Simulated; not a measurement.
ThCr2Si2-type CaFe2P2

Computed with an electronic-structure code (plane waves, PAW, 500 eV cutoff): r²SCAN, scalar-relativistic, collinear spin, 10×10×10 k-mesh, Gaussian smearing of 0.05 eV. The datasets are the program's generated set soft_2.

```yaml
crystal:
  lattice:
    - [-1.89884, 1.89884, 4.97125]
    - [1.89884, -1.89884, 4.97125]
    - [1.89884, 1.89884, -4.97125]
  atoms:
    - { symbol: Ca, position: [0.00000, 0.00000, 0.00000] }
    - { symbol: Fe, position: [0.75000, 0.25000, 0.50000] }
    - { symbol: Fe, position: [0.25000, 0.75000, 0.50000] }
    - { symbol: P, position: [0.35701, 0.35701, 0.00000] }
    - { symbol: P, position: [0.64299, 0.64299, 0.00000] }
```

The start was a prototype's sites filled with these elements; the Crystallography Open Database holds the compound in this structure.

Magnetic state: non-magnetic, site spin moments none.

Task: Which orbitals carry the states at the Fermi level, and how many states are there?

Result: Within 0.1 eV of it: Fe 3d 72 %, P 3p 21 % (shares among the projected shells). The density of states at the Fermi level is about 1.7 states/eV per cell, averaged over 0.3 eV.

Density of states (tetrahedra, averaged over 0.5 eV; states/eV per cell of 5 atoms; energy in eV from the Fermi level; projections on Löwdin-orthogonalised atomic orbitals, summed over sites):

```
    E  total  P 3p  Fe 3d up  Fe 3d down  Fe 4s  P 3s
-6.60    1.9   1.2       0.2         0.2    0.2   0.0
-6.10    3.2   2.0       0.3         0.3    0.3   0.1
-5.60    1.4   0.8       0.2         0.2    0.1   0.1
-5.10    2.4   1.5       0.3         0.3    0.1   0.1
-4.60    3.8   2.3       0.7         0.7    0.1   0.0
-4.10    6.3   3.6       1.2         1.2    0.0   0.0
-3.60    2.8   1.5       0.5         0.5    0.0   0.1
-3.10    2.7   0.7       0.9         0.9    0.0   0.0
-2.60    2.1   0.1       0.9         0.9    0.0   0.0
-2.10    2.9   0.1       1.3         1.3    0.0   0.0
-1.60    4.3   0.2       1.9         1.9    0.0   0.0
-1.10    7.4   0.3       3.3         3.3    0.1   0.1
-0.60    5.0   0.3       2.2         2.2    0.1   0.1
-0.10    2.2   0.3       0.7         0.7    0.0   0.1
 0.40    1.8   0.4       0.5         0.5    0.0   0.1
 0.90    4.3   0.8       1.4         1.4    0.1   0.1
 1.40    3.7   1.0       1.0         1.0    0.1   0.1
 1.90    2.1   0.7       0.4         0.4    0.0   0.1
 2.40    1.7   0.6       0.3         0.3    0.0   0.0
 2.90    1.2   0.5       0.2         0.2    0.0   0.0
 3.40    1.4   0.4       0.2         0.2    0.1   0.0
 3.90    1.7   0.3       0.1         0.1    0.1   0.1
```

Cost: the r2SCAN single point behind this (5 atoms in its input) took 48 s of wall time on 4 threads of AMD EPYC 9R45 (Zen 5), with a peak memory of 1.4 GiB. Launch command: `dft run input.yaml --threads 4 --pin off --max-ram 7168MiB --backend cpu --events-out ev --progress --plain --runs-dir out`. The host was shared, and the program was a development build.
